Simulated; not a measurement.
## Two states of CaCuBr2O2

```
CELL_PARAMETERS angstrom
-0.00165 3.89526 0.00152
3.89232 -0.00165 0.00203
1.94081 1.94343 -8.66998
ATOMIC_POSITIONS crystal
Cu 0.97879 0.00684 0.01623
O 0.44144 0.00774 0.99800
O 0.96862 0.50524 0.01460
Ca 0.38643 0.41460 0.20357
Br 0.21400 0.14555 0.67024
Br 0.78777 0.79008 0.35533
```

Level: PBE, with U = 3.18 eV and J = 0.88 eV on Cu d (all-electron-ortho-atomic projectors); 420 eV; 5×5×2 (shifted by 0, 0, 0.5 steps) mesh; cold occupations (width 0.0447 eV); the program, fixed geometry.

State A: Br5 up (collinear spin). State B: no moments (no spin polarisation).

**Question.** Which state is lower, and how do they differ?

**Answer.** State A is lower by 7.1 meV an atom at zero smearing. So small a gap isn't resolved on this mesh where a state is a metal.

```csv
state,free energy (meV/atom),largest moment in a small sphere (μB),net moment (μB/cell),gap on mesh (eV),pressure (GPa),largest force (eV/Å)
A,0.0,0.67,1.48,metal,-2.5,2.51
B,7.2,0.00,0.00,metal,-2.9,2.53
```

Origin: a cell with a point defect, so it need not be a known compound. Caveats: the k mesh is coarse if the cell is a metal; atoms or cell far from equilibrium; odd electron count without spin polarisation, so a magnetic state may lie lower.

Cost: of two timed runs behind this (inputs of 6 atoms), the shorter took 26 s of wall time and the longer 59 s, on one thread (processor not recorded). The program was a development build.
